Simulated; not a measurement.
# MoSe2 sheet: levels of theory

Aim: for MoSe2 sheet, compare levels of theory; the runs are relaxing the atoms and single point.

Program: an electronic-structure code. Level of theory: DFT PBE+D3(BJ), scalar-relativistic, plane waves, PAW, and further levels as typed in the inputs. These are calculated values, not measurements.

## (1) The system as given

The structure is hexagonal, space group P-6m2 (No. 187). Conventional cell: a = 3.290 Å, b = 3.290 Å, c = 19.340 Å, α = 90.00°, β = 90.00°, γ = 120.00°. Se (site symmetry 3m) is surrounded by 3 Mo at 2.53 Å. Mo (site symmetry -6m2) is surrounded by 6 Se at 2.53 Å.

Structure file:

```cif
data_structure
_symmetry_space_group_name_H-M 'P-6m2'
_symmetry_Int_Tables_number 187
_cell_length_a 3.2900
_cell_length_b 3.2900
_cell_length_c 19.3400
_cell_angle_alpha 90.000
_cell_angle_beta 90.000
_cell_angle_gamma 120.000
_cell_volume 181.29
loop_
_atom_site_label
_atom_site_type_symbol
_atom_site_symmetry_multiplicity
_atom_site_Wyckoff_symbol
_atom_site_fract_x
_atom_site_fract_y
_atom_site_fract_z
_atom_site_occupancy
Se1 Se 2 h 0.33333 0.66667 0.41365 1
Mo1 Mo 1 b 0.00000 0.00000 0.50000 1
```

## (2) Relaxing the atoms: MoSe2 sheet, no spin

Contents of input.yaml:

```yaml
crystal:
  lattice:
    - [3.29, 0.0, 0.0]
    - [-1.645, 2.8492235785, 0.0]
    - [0.0, 0.0, 19.34]
  atoms:
    - { symbol: Se, position: [0.6666666667, 0.3333333333, 0.4136504654] }
    - { symbol: Mo, position: [0.3333333333, 0.6666666667, 0.5] }
    - { symbol: Se, position: [0.6666666667, 0.3333333333, 0.5863495346] }
scf:
  occupations: { method: fixed }
  n_extra_bands: 6
output:
  forces: true
  stress: false
  write_density: true
  write_potential: true
  elf: true
  volumetric_format: npy
kpoints:
  mp_grid: { grid: [12, 12, 1] }
efield:
  axis: 3
  dipole_correction: true
hamiltonian:
  xc: pbe
  dispersion: d3bj
relax:
  f_tol: 0.005
  max_steps: 120
```

Command:

```sh
$ dft run input.yaml --threads 4 --pin off --max-ram 11264MiB --backend cpu --events-out ev --progress --plain --runs-dir out
```

The log of the run (excerpt; [...] marks lines left out):

```text
Warning: RAYON_NUM_THREADS=4 ignored (pool sized by the plan → 4); use --threads N
scf.n_extra_bands = 6 over 23 filled bands (N_el = 46.0): the run solves 29 bands
[...]
Pseudopotentials: kind: paw
Pseudopotential: Se, paw, valence charge 16, recommended cutoff 420 eV (normal), Se.paw
Pseudopotential: Mo, paw, valence charge 14, recommended cutoff 420 eV (normal), Mo.paw
Functional definition: PBE
[...]
Crystal: 3 atoms, lattice volume = 181.292 Å³
Basis set: ecut = 420 eV, 3629 PW (Γ), exchange–correlation on 48×48×270 points (8 copies of the dense FFT grid, shifted against one another)
Bands: 29, of which v1, the nominal top of the filled ones, is band 23 counted from 1 (22 counted from 0)
Symmetry: 6 space group operations
k-points: 19 of 144 (time reversal used)
[...]
SCF iter   1: F=—  HF=-15897.251744 eV  |F-HF|=—  |Δ(HF+E_count)|=         —  Δρ=2.87e-3  dr2=4.57e-3  ethr=1.77e-3  p=0.000 e·Å  D=7.29e-14 V/Å  ΔV_dip=-0.00 eV  dr2_dipole=4.85e-9  V_vac-E_F(+/−)=5.22/5.22 eV  ⟨swp⟩=5.1  Hψ=2077  notcnv=0  defer=63
[...]
density mixer auto → broyden: gapped, with few screened modes (density of states about μ 0.16 of a free-electron gas's, 12 screened modes)
[...]
relax step   1: F+E_penalty+E_count = -15897.25855942 eV  Δ(F+E_penalty+E_count) = +0.000e0 eV  max|allowed force component| = 3.794e-2 eV/Å  Δτ_max = 0.0000 Å  (7 SCF iters, dr2 threshold 6.25e-7 eV, accepted)
[...]
relax step   5: F+E_penalty+E_count = -15897.25864641 eV  Δ(F+E_penalty+E_count) = -8.696e-5 eV  max|allowed force component| = 1.645e-4 eV/Å  Δτ_max = 0.0023 Å  (6 SCF iters, dr2 threshold 8.98e-8 eV, accepted)
[...]
relax step   6: F+E_penalty+E_count = -15897.25864645 eV  Δ(F+E_penalty+E_count) = -3.930e-8 eV  max|allowed force component| = 1.257e-4 eV/Å  Δτ_max = 0.0000 Å  (3 SCF iters, accepted)
NSCF: frozen V_eff on 19 k-points
[...]
SCF converged after 3 iterations
Stability not checked: this state was not tested for a lower state beside it, because the mixer in use, unlike msr1, does not test its closes by its own steps (another_mixer; see scf.mixing.algorithm and scf.lower_state_search)
Free energy (F): -15897.258646 eV
[...]
E sigma→0 (E₀):  -15897.258646 eV
Fermi energy:    0.504411 eV
Dipole field:    D = 0.000016 V/Å  (p = 0.000016 e·Å, saw-weighted, corrected)
Work function:   Φ+ = 5.2883 eV   Φ− = 5.2886 eV
Levels:          The Fermi level and band energies are counted from a zero that moves with the ramp; work functions are not
[...]
--- Forces (eV/Å), atoms counted from 1 ---
  atom   1  Se     0.00000000     0.00000000    -0.00011668
  atom   2  Mo     0.00000000    -0.00000000    -0.00001246
  atom   3  Se     0.00000000     0.00000000     0.00012394
[...]
--- Band table (eV; the first three rows and the last of 19) ---
[...]
--- Relaxed structure (6 steps of the walk, 4 accepted, 0 SCFs on fresh bases) ---
  F+E_penalty+E_count = -15897.25864645 eV   max|allowed force component| = 1.257e-4 eV/Å
  atoms:
    - { symbol: Se, position: [0.6666666666666666, 0.3333333333333333, 0.4135318709691752] }
    - { symbol: Mo, position: [0.3333333333333333, 0.6666666666666666, 0.500000004379627] }
    - { symbol: Se, position: [0.6666666666666666, 0.3333333333333333, 0.5864681246511978] }
```

Run time: 28 s. Hardware: 4 threads of Intel Xeon at 2.50GHz (Skylake/Cascade Lake), shared host; peak memory 0.55 GiB.

Step by step:

```
step  E - E(step 1) (eV/cell)  largest force component (eV/Å)
   1                   0.0000                          0.0379
   2                   0.0000                          0.0428
   3                   0.0000                          0.0379
   4                   0.0000                          0.0427
   5                  -0.0001                          0.0002
   6                  -0.0001                          0.0001
```

Step 1 is the start. Steps 2, 4 were tried and not accepted.

Density in a lattice plane of the grid's cell (edges 3.29 and 19.34 Å, at 0.333 of the third edge), which holds Se.

Values in e/Å³, 12 rows by 6 columns:
```
 0.00  0.00  0.00  0.00  0.00  0.00
 0.00  0.00  0.00  0.00  0.00  0.00
 0.00  0.00  0.00  0.00  0.00  0.00
 0.02  0.01  0.02  0.06  0.09  0.06
 0.41  0.16  0.42  4.78 34.91  4.39
 0.42  0.80  0.45  0.24  0.21  0.23
 0.41  0.16  0.42  4.78 34.91  4.39
 0.02  0.01  0.02  0.06  0.09  0.06
 0.00  0.00  0.00  0.00  0.00  0.00
 0.00  0.00  0.00  0.00  0.00  0.00
 0.00  0.00  0.00  0.00  0.00  0.00
 0.00  0.00  0.00  0.00  0.00  0.00
```
Columns run along the first of these edges and rows up along the second, over one cell in 6 and 12 even steps from the bottom left corner. Atoms in the plane (fractional): Se at (0.67, 0.41), Se at (0.67, 0.59).

ELF in the same plane.

Ten even steps from '0' (0.00) to '9' (0.89):
```
000000
000000
000000
000000
000000
000343
404999
717848
515878
242222
515878
717848
404999
000343
000000
000000
000000
000000
000000
000000
```
Columns run along the first of these edges and rows up along the second, over one cell in 6 and 20 even steps from the bottom left corner. Atoms in the plane (fractional): Se at (0.67, 0.41), Se at (0.67, 0.59).

Both are smooth fields of the valence electrons: close to the nuclei they are not physical.

The highest ELF values outside the cores: 0.89 beside Se, off the lines to its neighbours, 1.0 Å from Se; 0.79 on the Se–Mo line, 0.9 Å from Se.

## (3) Single point: LDA

It takes the final geometry of step 2.

Contents of input.yaml:

```yaml
crystal:
  lattice:
    - [3.29, 0.0, 0.0]
    - [-1.645, 2.8492235785, 0.0]
    - [0.0, 0.0, 19.34]
  atoms:
    - { symbol: Se, position: [0.6666666667, 0.3333333333, 0.413531871] }
    - { symbol: Mo, position: [0.3333333333, 0.6666666667, 0.5000000044] }
    - { symbol: Se, position: [0.6666666667, 0.3333333333, 0.5864681247] }
scf:
  occupations: { method: fixed }
  n_extra_bands: 6
output:
  eigenvalues: true
kpoints:
  mp_grid: { grid: [12, 12, 1] }
efield:
  axis: 3
  dipole_correction: true
hamiltonian:
  xc: lda
```

Command:

```sh
$ dft run input.yaml --threads 4 --pin off --max-ram 11264MiB --backend cpu --events-out ev --progress --plain --runs-dir out
```

The log of the run (excerpt; [...] marks lines left out):

```text
Warning: RAYON_NUM_THREADS=4 ignored (pool sized by the plan → 4); use --threads N
scf.n_extra_bands = 6 over 23 filled bands (N_el = 46.0): the run solves 29 bands
[...]
[... 3 set-up lines as earlier in the session ...]
Functional definition: SPW92
[...]
Crystal: 3 atoms, lattice volume = 181.292 Å³
Basis set: ecut = 420 eV, 3629 PW (Γ)
Bands: 29, of which v1, the nominal top of the filled ones, is band 23 counted from 1 (22 counted from 0)
[... 1 set-up line as earlier in the session ...]
k-points: 19 of 144 (time reversal used)
[...]
SCF iter   1: F=—  HF=-15611.400639 eV  |F-HF|=—  |Δ(HF+E_count)|=         —  Δρ=4.26e-3  dr2=1.44e-2  ethr=1.77e-3  p=0.000 e·Å  D=2.98e-9 V/Å  ΔV_dip=-0.00 eV  dr2_dipole=4.36e-9  V_vac-E_F(+/−)=5.52/5.52 eV  ⟨swp⟩=5.1  Hψ=2086  notcnv=0  defer=64
[...]
density mixer auto → broyden: gapped, with few screened modes (density of states about μ 0.17 of a free-electron gas's, 12 screened modes)
[...]
SCF iter   8: F=-15611.400975 eV  HF=-15611.400975 eV  |F-HF|=3.04e-9  |Δ(HF+E_count)|=   2.87e-7  Δρ=3.82e-6  dr2=1.33e-8  ethr=2.17e-10  p=0.000 e·Å  D=6.20e-6 V/Å  ΔV_dip=-0.00 eV  dr2_dipole=3.90e-10  V_vac-E_F(+/−)=5.56/5.56 eV  ⟨swp⟩=12.8  Hψ=2556  notcnv=0
[...]
SCF converged after 8 iterations
Stability not checked: this state was not tested for a lower state beside it, because the mixer in use, unlike msr1, does not test its closes by its own steps (another_mixer; see scf.mixing.algorithm and scf.lower_state_search)
Free energy (F): -15611.400975 eV
[...]
E sigma→0 (E₀):  -15611.400975 eV
Fermi energy:    0.221262 eV
Dipole field:    D = -0.000022 V/Å  (p = -0.000022 e·Å, saw-weighted, corrected)
Work function:   Φ+ = 5.5633 eV   Φ− = 5.5629 eV
Levels:          The Fermi level and band energies are counted from a zero that moves with the ramp; work functions are not
[...]
--- Band table (eV; the first three rows and the last of 19) ---
[...]
```

Wall time 6.3 s (4 threads of Intel Xeon at 2.50GHz (Skylake/Cascade Lake), shared host); peak memory 0.48 GiB.

## (4) Single point: PBE

It takes the final geometry of step 2.

Edit input.yaml of step 3 so:

```diff
@@ -20,2 +20,2 @@
 hamiltonian:
-  xc: lda
+  xc: pbe
```

Command:

```sh
$ dft run input.yaml --threads 4 --pin off --max-ram 11264MiB --backend cpu --events-out ev --progress --plain --runs-dir out
```

The log of the run (excerpt; [...] marks lines left out):

```text
Warning: RAYON_NUM_THREADS=4 ignored (pool sized by the plan → 4); use --threads N
scf.n_extra_bands = 6 over 23 filled bands (N_el = 46.0): the run solves 29 bands
[...]
[... 4 set-up lines as earlier in the session ...]
[...]
Crystal: 3 atoms, lattice volume = 181.292 Å³
Basis set: ecut = 420 eV, 3629 PW (Γ)
Bands: 29, of which v1, the nominal top of the filled ones, is band 23 counted from 1 (22 counted from 0)
[... 1 set-up line as earlier in the session ...]
k-points: 19 of 144 (time reversal used)
[...]
SCF iter   1: F=—  HF=-15896.212480 eV  |F-HF|=—  |Δ(HF+E_count)|=         —  Δρ=2.88e-3  dr2=4.75e-3  ethr=1.77e-3  p=0.000 e·Å  D=2.98e-9 V/Å  ΔV_dip=-0.00 eV  dr2_dipole=6.08e-9  V_vac-E_F(+/−)=5.22/5.22 eV  ⟨swp⟩=5.1  Hψ=2077  notcnv=0  defer=63
[...]
density mixer auto → broyden: gapped, with few screened modes (density of states about μ 0.17 of a free-electron gas's, 12 screened modes)
[...]
SCF iter   7: F=-15896.219334 eV  HF=-15896.219334 eV  |F-HF|=1.70e-7  |Δ(HF+E_count)|=   8.91e-7  Δρ=8.28e-6  dr2=7.20e-8  ethr=2.17e-10  p=-0.000 e·Å  D=-4.98e-6 V/Å  ΔV_dip=0.00 eV  dr2_dipole=1.62e-9  V_vac-E_F(+/−)=5.29/5.29 eV  ⟨swp⟩=12.1  Hψ=2850  notcnv=0
[...]
SCF converged after 7 iterations
Stability not checked: this state was not tested for a lower state beside it, because the mixer in use, unlike msr1, does not test its closes by its own steps (another_mixer; see scf.mixing.algorithm and scf.lower_state_search)
Free energy (F): -15896.219334 eV
[...]
E sigma→0 (E₀):  -15896.219334 eV
Fermi energy:    0.504344 eV
Dipole field:    D = 0.000052 V/Å  (p = 0.000052 e·Å, saw-weighted, corrected)
Work function:   Φ+ = 5.2880 eV   Φ− = 5.2890 eV
Levels:          The Fermi level and band energies are counted from a zero that moves with the ramp; work functions are not
[...]
--- Band table (eV; the first three rows and the last of 19) ---
[...]
```

Run time: 6.1 s. Hardware: 4 threads of Intel Xeon at 2.50GHz (Skylake/Cascade Lake), shared host; peak memory 0.49 GiB.

## (5) Single point: r2SCAN

It takes the final geometry of step 2.

Edit input.yaml of step 4 so:

```diff
@@ -14,2 +14,6 @@
   eigenvalues: true
+  write_density: true
+  write_potential: true
+  elf: true
+  volumetric_format: npy
 kpoints:
@@ -20,2 +24,2 @@
 hamiltonian:
-  xc: pbe
+  xc: r2scan
```

Command:

```sh
$ dft run input.yaml --threads 4 --pin off --max-ram 11264MiB --backend cpu --events-out ev --progress --plain --runs-dir out
```

The log of the run (excerpt; [...] marks lines left out):

```text
[...]
WARN: The output density's exchange-correlation potential varies sharply where the density is thin. Do not read a vacuum level from v_tot or v_xc, or from such a field of the output density. On a cell that repeats whose density bears no net charge and no dipole along the vacuum's axis use [...]
SCF converged after 9 iterations
Stability not checked: this state was not tested for a lower state beside it, because the mixer in use, unlike msr1, does not test its closes by its own steps (another_mixer; see scf.mixing.algorithm and scf.lower_state_search)
Free energy (F): -15926.042414 eV
[...]
E sigma→0 (E₀):  -15926.042414 eV
Fermi energy:    0.300040 eV
Dipole field:    D = -0.000015 V/Å  (p = -0.000016 e·Å, saw-weighted, corrected)
Work function:   Φ+ = 5.5078 eV   Φ− = 5.5075 eV
Levels:          The Fermi level and band energies are counted from a zero that moves with the ramp; work functions are not
[...]
--- Band table (eV; the first three rows and the last of 19) ---
[...]
```

Wall time 16 s (4 threads of Intel Xeon at 2.50GHz (Skylake/Cascade Lake), shared host); peak memory 0.81 GiB.

Density in a lattice plane of the grid's cell (edges 3.29 and 19.34 Å, at 0.333 of the third edge), which holds Se.

Values in e/Å³, 12 rows by 6 columns:
```
 0.00  0.00  0.00  0.00  0.00  0.00
 0.00  0.00  0.00  0.00  0.00  0.00
 0.00  0.00  0.00  0.00  0.00  0.00
 0.02  0.01  0.02  0.06  0.09  0.06
 0.41  0.16  0.42  4.78 34.91  4.39
 0.42  0.80  0.45  0.23  0.20  0.23
 0.41  0.16  0.42  4.78 34.91  4.39
 0.02  0.01  0.02  0.06  0.09  0.06
 0.00  0.00  0.00  0.00  0.00  0.00
 0.00  0.00  0.00  0.00  0.00  0.00
 0.00  0.00  0.00  0.00  0.00  0.00
 0.00  0.00  0.00  0.00  0.00  0.00
```
Columns run along the first of these edges and rows up along the second, over one cell in 6 and 12 even steps from the bottom left corner. Atoms in the plane (fractional): Se at (0.67, 0.41), Se at (0.67, 0.59).

ELF in the same plane.

Ten even steps from '0' (0.00) to '9' (0.89):
```
000000
000000
000000
000000
000000
000353
404999
717838
515878
242111
515878
717838
404999
000353
000000
000000
000000
000000
000000
000000
```
Columns run along the first of these edges and rows up along the second, over one cell in 6 and 20 even steps from the bottom left corner. Atoms in the plane (fractional): Se at (0.67, 0.41), Se at (0.67, 0.59).

Both are smooth fields of the valence electrons: close to the nuclei they are not physical.

Maxima of ELF outside the ion cores: 0.90 beside Se, off the lines to its neighbours, 1.0 Å from Se; 0.80 on the Se–Mo line, 0.9 Å from Se.

## (6) Single point: PBE with spin-orbit coupling

It takes the final geometry of step 2.

Edit input.yaml of step 5 so:

```diff
@@ -14,6 +14,2 @@
   eigenvalues: true
-  write_density: true
-  write_potential: true
-  elf: true
-  volumetric_format: npy
 kpoints:
@@ -24,2 +20,6 @@
 hamiltonian:
-  xc: r2scan
+  xc: pbe
+  pseudopotentials: { kind: paw_fr }
+magnetization:
+  noncollinear: true
+  spin_orbit: true
```

Command:

```sh
$ dft run input.yaml --threads 4 --pin off --max-ram 11264MiB --backend cpu --events-out ev --progress --plain --runs-dir out
```

The log of the run (excerpt; [...] marks lines left out):

```text
Warning: RAYON_NUM_THREADS=4 ignored (pool sized by the plan → 4); use --threads N
scf.n_extra_bands = 6 over 46 filled bands (N_el = 46.0): the run solves 52 bands
[...]
Pseudopotentials: kind: paw_fr
Pseudopotential: Se, paw_fr, valence charge 16, recommended cutoff 420 eV (normal), Se.paw#standard-fr
Pseudopotential: Mo, paw_fr, valence charge 14, recommended cutoff 420 eV (normal), Mo.paw#standard-fr
[... 1 set-up line as earlier in the session ...]
[...]
non-collinear run that drives no moment, with spin-orbit: no starting moment large enough to seed its density (crystal.atoms[].spin), no starting occupations that ask for one, no magnetisation constraint and no magnetic field, so the semilocal B_xc is pinned to zero
Crystal: 3 atoms, lattice volume = 181.292 Å³
Basis set: ecut = 420 eV, 3629 PW (Γ)
Bands: 52, of which v1, the nominal top of the filled ones, is band 46 counted from 1 (45 counted from 0)
[...]
Projection manifold: j_resolved (fully-relativistic pseudo-atomic orbitals)
[...]
SCF converged after 12 iterations
Stability not checked: this state was not tested for a lower state beside it, because the mixer in use, unlike msr1, does not test its closes by its own steps (another_mixer; see scf.mixing.algorithm and scf.lower_state_search)
Magnetization: |M| = 0.0000 μB,  M = (+0.0000, +0.0000, +0.0000) μB
Absolute magnetization: 0.0000 μB (∫|m|)
  site 0: m = (+0.0000, +0.0000, +0.0000) μB, |m| = 0.0000 μB  (R = 1.04 Å)
  site 1: m = (+0.0000, +0.0000, +0.0000) μB, |m| = 0.0000 μB  (R = 1.04 Å)
  site 2: m = (+0.0000, +0.0000, +0.0000) μB, |m| = 0.0000 μB  (R = 1.04 Å)
Free energy (F): -15897.717188 eV
[...]
E sigma→0 (E₀):  -15897.717188 eV
Fermi energy:    0.602924 eV
Dipole field:    D = 0.000000 V/Å  (p = 0.000000 e·Å, saw-weighted, corrected)
Work function:   Φ+ = 5.1893 eV   Φ− = 5.1893 eV
Levels:          The Fermi level and band energies are counted from a zero that moves with the ramp; work functions are not
[...]
--- Band table (eV; the first three rows and the last of 19) ---
[...]
```

Run time: 31 s. Hardware: 4 threads of Intel Xeon at 2.50GHz (Skylake/Cascade Lake), shared host; peak memory 1.2 GiB.

## (7) Single point: HSE06, no spin, mesh 6×6×1

It takes the final geometry of step 2.

Edit input.yaml of step 6 so:

```diff
@@ -15,3 +15,3 @@
 kpoints:
-  mp_grid: { grid: [12, 12, 1] }
+  mp_grid: { grid: [6, 6, 1] }
 efield:
@@ -20,6 +20,2 @@
 hamiltonian:
-  xc: pbe
-  pseudopotentials: { kind: paw_fr }
-magnetization:
-  noncollinear: true
-  spin_orbit: true
+  xc: hse06
```

Command:

```sh
$ dft run input.yaml --threads 4 --pin off --max-ram 11264MiB --backend cpu --events-out ev --progress --plain --runs-dir out
```

The log of the run (excerpt; [...] marks lines left out):

```text
Warning: RAYON_NUM_THREADS=4 ignored (pool sized by the plan → 4); use --threads N
scf.n_extra_bands = 6 over 23 filled bands (N_el = 46.0): the run solves 29 bands
[...]
[... 3 set-up lines as earlier in the session ...]
Functional definition: HSE06
[...]
davidson cushion auto → on  (no smearing: the cushion is to keep the highest requested band from converging to the state above it; pin scf.eigensolver.cushion to override)
Crystal: 3 atoms, lattice volume = 181.292 Å³
Basis set: ecut = 420 eV, 3629 PW (Γ)
Bands: 29, of which v1, the nominal top of the filled ones, is band 23 counted from 1 (22 counted from 0)
[... 1 set-up line as earlier in the session ...]
k-points: 7 of 36 (time reversal used)
[...]
hybrid outer 2: dexx = +9.765e-7 eV, tail = 1.13e-7 eV, Δε = 3.52e-3 eV (about 2.11e-4 eV left of the loop's levels)
hybrid SCF converged: 2 outer / 13 inner (+4 warm-up), last move |dexx| = 9.77e-7 eV, tail = 1.13e-7 eV
Stability not checked: this state was not tested for a lower state beside it, because the functional holds exact exchange (a hybrid, or Hartree-Fock), whose exchange loop this test does not read (fock_operator; see scf.lower_state_search)
Free energy (F): -15901.159896 eV
Frozen-core exchange: fock
[...]
E sigma→0 (E₀):  -15901.159896 eV
Fermi energy:    0.115590 eV
Dipole field:    D = -0.000039 V/Å  (p = -0.000039 e·Å, saw-weighted, corrected)
Work function:   Φ+ = 5.6908 eV   Φ− = 5.6900 eV
Levels:          The Fermi level and band energies are counted from a zero that moves with the ramp; work functions are not
[...]
--- Band table (eV; the first three rows and the last of 7) ---
[...]
```

It took 60 s on 4 threads of Intel Xeon at 2.50GHz (Skylake/Cascade Lake), shared host; peak memory 2.1 GiB.

(Part 1 of 2 ends here.)
